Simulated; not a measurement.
## Structure search for CdIn2O2

Computed with DFT PBE, scalar-relativistic, plane waves, PAW. All cells share a 420 eV cutoff and Γ-centred k meshes spaced at most about 0.3 Å⁻¹ (about 0.25 or finer for metals, 2π included). No spin polarisation.

Energies over the elements count from the elements' standard structures at the same level (O₂ as a molecule), with no fitted energy shifts.

All energies are static (0 K, no zero-point motion). Only the structures computed here compete, so a lower one can exist. For metals, differences of a few meV/atom aren't resolved. Weakly bound directions are ill-defined at this level, which has no dispersion term (P6_3/mmc at 21.2 Å³/atom, P-3m1 at 21.5 Å³/atom, P-3m1 at 17.8 Å³/atom, P-6m2, P4/mmm), and this can change margins and order among such cells.

Invented guesses were relaxed alike, and ends that match in structure were merged. ΔE counts from the first row. Coordination counts O atoms around Cd and In (those within 1.25 times the shortest such distance or 1.15 times the sum of covalent radii, 1.27 where that leaves under three; the shortest distance is added where it exceeds 1.18 times the sum of covalent radii). The ends were matched against large subsets of the Crystallography Open Database and the Materials Project, so a missing match doesn't prove that a structure is unreported.

```tsv
#	reached from	type and space group	atoms	Å³/atom	coordination	ΔE (meV/atom)	gap on mesh (eV)	in databases
1	Er2SO2 type (P-3m1)	P-3m1 (No. 164)	5	18.0	Cd 6 from 3.7 Å, In 4	0	0.00	no match
2	a relaxed cell, shaken at random and relaxed again	P6_3/mmc (No. 194)	10	20.3	Cd 2 from 2.7 Å, In 3	2	0.00	no match
3	EuIn2P2 type (P6_3/mmc)	P6_3/mmc (No. 194)	10	21.2	Cd 6 from 3.6 Å, In 3	42	0.00	no match
4	a cell proposed by chemical analogy	P-3m1 (No. 164)	5	21.5	Cd 6 from 3.6 Å, In 3	48	0.00	no match
5	EuCu2Sn2 type (C2/m), changed on relaxing	I4/mmm (No. 139)	5	17.2	Cd 8 from 3.3 Å, In 4	61	0.00	no match
6	a cell proposed by chemical analogy	P-3m1 (No. 164)	5	17.8	Cd 6, In 3 from 2.5 Å	89	0.00	no match
7	a cell proposed by chemical analogy	Ibam (No. 72)	10	20.2	Cd 4, In 2	92	0.00	no match
8	Sr2ZnP2 type (P-6m2)	P-6m2 (No. 187)	5	21.4	Cd 3, In 3 from 2.6 Å	248	0.00	no match
9	random cell	I4/mmm (No. 139)	5	19.4	Cd 4, In 2	394	0.00	no match
10	random cell	P4/mmm (No. 123)	5	21.7	Cd 4, In 1	424	0.00	no match
11	random cell	P6/mmm (No. 191)	5	24.9	Cd 12 from 4.0 Å, In 2	632	0.00	no match
```

The first two are tied within the noise. The first: Space group P-3m1 (No. 164), trigonal, a = 3.642 Å, c = 7.841 Å. Cd is surrounded by 6 In at 3.22 Å, 6 Cd at 3.64 Å and 6 O at 3.70 Å; around In lie 3 O at 2.19 Å, 1 O at 2.36 Å and 3 Cd at 3.22 Å; around O lie 3 In at 2.19 Å, 1 In at 2.36 Å, 3 O at 2.73 Å, 6 O at 3.64 Å and 3 Cd at 3.70 Å. Its energy over the elements is −0.86 eV/atom. It lies below the elements, which doesn't yet make it stable against other compounds or structures. An observed structure of this formula, if there is one, may be missing.

```cif
data_structure
_symmetry_space_group_name_H-M 'P-3m1'
_symmetry_Int_Tables_number 164
_cell_length_a 3.6423
_cell_length_b 3.6423
_cell_length_c 7.8413
_cell_angle_alpha 90.000
_cell_angle_beta 90.000
_cell_angle_gamma 120.000
_cell_volume 90.09
loop_
_atom_site_label
_atom_site_type_symbol
_atom_site_symmetry_multiplicity
_atom_site_Wyckoff_symbol
_atom_site_fract_x
_atom_site_fract_y
_atom_site_fract_z
_atom_site_occupancy
Cd1 Cd 1 a 0.00000 0.00000 0.00000 1
In1 In 2 d 0.66667 0.33333 0.68901 1
O1 O 2 d 0.66667 0.33333 0.38851 1
```

The second: Space group P6_3/mmc (No. 194), hexagonal, a = 3.415 Å, c = 20.086 Å. Around Cd lie 2 O at 2.71 Å; In is surrounded by 3 O at 2.16 Å; O is surrounded by 3 In at 2.16 Å and 1 Cd at 2.71 Å. Counting O atoms around Cd and In, the first has Cd 6 from 3.7 Å, In 4 and the second has Cd 2 from 2.7 Å, In 3. Cells relaxed within their symmetry can be saddle points.

```xyz
10
Lattice="3.4150 0.0000 0.0000 -1.7075 2.9575 0.0000 0.0000 0.0000 20.0863" Properties=species:S:1:pos:R:3 pbc="T T T"
Cd    0.0000    0.0000    0.0000
Cd    0.0000    0.0000   10.0431
In    0.0000    1.9717    3.5785
In    1.7075    0.9858   13.6217
In    0.0000    1.9717    6.4646
In    1.7075    0.9858   16.5077
O     0.0000    0.0000    2.7079
O     0.0000    0.0000   12.7511
O     0.0000    0.0000    7.3352
O     0.0000    0.0000   17.3783
```
